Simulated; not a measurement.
The calculation used an electronic-structure code, DFT PBE, scalar-relativistic, plane waves, PAW. Several structures of MgGa2O2 from a search were relaxed, and the powder pattern of one of them was computed from 10° to 70° in 2θ (λ = 1.5406 Å).

Cu Kα1 powder pattern (kinematic, no thermal factors).
2θ (°) (relative intensity): 15.30 (6), 17.17 (74), 25.46 (100), 28.90 (24), 30.87 (36), 32.15 (2), 33.53 (43), 34.74 (8), 37.91 (34), 40.75 (26), 41.45 (2), 43.56 (9), 45.80 (12), 47.06 (7), 48.67 (30), 49.06 (34), 50.26 (14), 52.31 (13), 53.51 (13), 54.60 (5), 55.47 (7), 59.81 (5), 61.17 (7), 62.55 (15), 64.33 (3), 64.45 (6), 64.55 (12), 67.25 (4), 68.35 (10)

**Question.** Which structure gives it?
A.

```
Mg Ga O
1.0
    -1.44457    3.49524    5.16026
     1.44457   -3.49524    5.16026
     1.44457    3.49524   -5.16026
Mg Ga O
1 2 2
Direct
  0.00000 0.00000 0.00000
  0.28412 0.28412 0.00000
  0.71588 0.71588 0.00000
  0.13650 0.63650 0.50000
  0.86350 0.36350 0.50000
```

B.

```
Mg Ga O
1.0
     3.33118    0.00000    0.00000
    -1.66559    2.88488    0.00000
     0.00000    0.00000    7.29554
Mg Ga O
1 2 2
Cartesian
  0.0000 0.0000 0.0000
  0.0000 1.9233 4.4553
  1.6656 0.9616 2.8402
  0.0000 1.9233 6.2606
  1.6656 0.9616 1.0350
```

C.

```
Mg Ga O
1.0
     7.46495    0.00000    0.00000
     0.00000    7.61888    0.00000
     0.00000    0.00000    2.89039
Mg Ga O
2 4 4
Direct
  0.50000 0.50000 0.00000
  0.00000 0.00000 0.00000
  0.38083 0.14248 0.00000
  0.61916 0.85752 0.00000
  0.88084 0.35752 0.00000
  0.11916 0.64248 0.00000
  0.54447 0.68677 0.50000
  0.45553 0.31323 0.50000
  0.04447 0.81323 0.50000
  0.95553 0.18677 0.50000
```

**Answer.** A. Its strongest line, at 2θ = 25.46°, has d = λ/(2 sin θ) = 3.495 Å and is the (0 2 0) reflection of the conventional Immm cell with a = 2.889 Å, b = 6.990 Å, c = 10.321 Å. The others have their strongest lines at 26.6° (Pbam); 33.4° (P-3m1). In energy it lies 251 meV/atom above the lowest of those shown.

These are computed cells and needn't be stable.

Run times: 3 of the runs behind this (PBE cell relaxation; inputs of 5 to 10 atoms) needed 66 s to 7.4 min of wall time each, on one thread of Arm Neoverse V2. Launch command: `dft run input.yaml --threads 1 --pin off --max-ram 2560MiB --backend cpu --events-out ev --progress --plain --runs-dir out`. The hosts were shared with other jobs. The program was a development build.
